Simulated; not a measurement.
The numbers come from plane-wave PAW DFT: PBE, no spin polarisation, 420 eV, 6×6×6 Γ-centred k points, tetrahedron occupations. Nothing was relaxed.

Computed maps in the lattice plane spanned by b (left to right, 5.67 Å, 17 points from zero) and c (bottom to top, 5.67 Å, 17 points from zero), 60° apart, at height 0.770 along a. The fields are smooth PAW ones with compensation charges, not the true ones near nuclei.

Valence density. Digits on a logarithmic scale: 0 up to 0.03 e/Å³, each further digit a factor of 1.6, 9 from 1.3 e/Å³ up:
```
56876543467876434
57999753578998743
47999974579888874
46999985468866886
54799996457986897
53468986435898898
53345665433578987
53333444333356776
44443344334444554
46665444445665433
57998644446898754
57999964346999975
57999985335899996
66899996434699997
76789996433479998
67667776433346776
56765554455554455
```

ELF. Ten even steps from '0' (0.00) to '9' (0.88):
```
14654100179996100
27888720299999820
17966971199526981
05972794079500696
21897897129910299
50389997206995599
50025665200699999
20001121000027997
01210011002210121
15774111115774100
27999611126999720
17978961016987971
14962894015972684
22686797102897685
22269997200389986
22224775100015774
12221121025520121
```

The cell is Ba₂NiOsO₆. Which atoms lie within 0.2 Å of this plane, and where (fractions of b and c)?

O at (0.23, 0.23), O at (0.23, 0.77), O at (0.77, 0.23), Ba at (0.75, 0.75). The whole cell:
```yaml
crystal:
  lattice:
    - [0.00000, 4.00622, 4.00622]
    - [4.00622, 0.00000, 4.00622]
    - [4.00622, 4.00622, 0.00000]
  atoms:
    - { symbol: O, position: [0.77000, 0.23000, 0.23000] }
    - { symbol: O, position: [0.23000, 0.77000, 0.23000] }
    - { symbol: O, position: [0.23000, 0.77000, 0.77000] }
    - { symbol: O, position: [0.77000, 0.23000, 0.77000] }
    - { symbol: O, position: [0.23000, 0.23000, 0.77000] }
    - { symbol: O, position: [0.77000, 0.77000, 0.23000] }
    - { symbol: Os, position: [0.00000, 0.00000, 0.00000] }
    - { symbol: Ba, position: [0.25000, 0.25000, 0.25000] }
    - { symbol: Ba, position: [0.75000, 0.75000, 0.75000] }
    - { symbol: Ni, position: [0.50000, 0.50000, 0.50000] }
```

Origin: a known structure type with other elements, at an estimated volume, so it need not be a known compound. Caveats: empty levels are not fully converged; no spin polarisation, so a magnetic state may lie lower; atoms or cell far from equilibrium.

Timing: the run behind this (10 atoms in its input) needed 83 s of wall time on one thread (processor not recorded). Launch command: `dft run input.yaml --threads 1 --pin off --max-ram 2560MiB --backend cpu --events-out ev --progress --plain --runs-dir out`. The program was a development build.
